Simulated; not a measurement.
Consider a crystal of CdO in space group Fddd (No. 70), with Cd on 16f; O on 16g. The guess for CdO was made by a generator: 4-connected net, two elements alternating.

Level of theory: DFT PBE, scalar-relativistic, plane waves, PAW. Cutoff 420 eV, Γ-centred mesh, Gaussian smearing, no spin polarisation.

The zero of energy is the elements' standard structures at the same level (O₂ as a molecule); no fitted shifts are applied.

Question: Predict the relaxed structure.

Answer:

Space group Fddd:1 (No. 70). a = 7.004 Å, b = 9.714 Å, c = 10.350 Å, α = 90.00°, β = 90.00°, γ = 90.00°
```json
{"atom": "Cd", "site": "16f", "symmetry": ".2.", "x": "0.5000", "y": "0.1696", "z": "0.0000"}
{"atom": "O", "site": "16g", "symmetry": "..2", "x": "0.7500", "y": "0.2500", "z": "0.4049"}
```

Cd is surrounded by 2 O at 2.15 Å and 2 O at 2.30 Å; around O lie 2 Cd at 2.15 Å and 2 Cd at 2.30 Å. Another local minimum with the same sites may exist.

Question: And its energy and gap?

Answer: The energy over the elements is −0.902 eV/atom and the gap on the 8×8×8 mesh of the 8-atom cell is 0.26 eV. It lies below the elements, which doesn't yet make it stable against other compounds or structures.

The last run used Gaussian smearing of 0.01 eV. Kohn–Sham gaps at this level usually fall short of measured ones. Small gaps are read on the mesh alone, and bands can cross between its points. Symmetry constrained the relaxation, so the result can be a saddle point.

Wall-clock times with 8 atoms in the input, where recorded: PBE single point, 3.8 s; PBE cell relaxation (2 runs), 52 s to 4 min each. They ran on one thread of Intel Xeon 6975P-C (Granite Rapids). Launch command: `dft run input.yaml --threads 1 --pin off --max-ram 2560MiB --backend cpu --events-out ev --progress --plain --runs-dir out`. Each time covers all that its run computed. The hosts were shared, so the times are rough. The program was a development build.
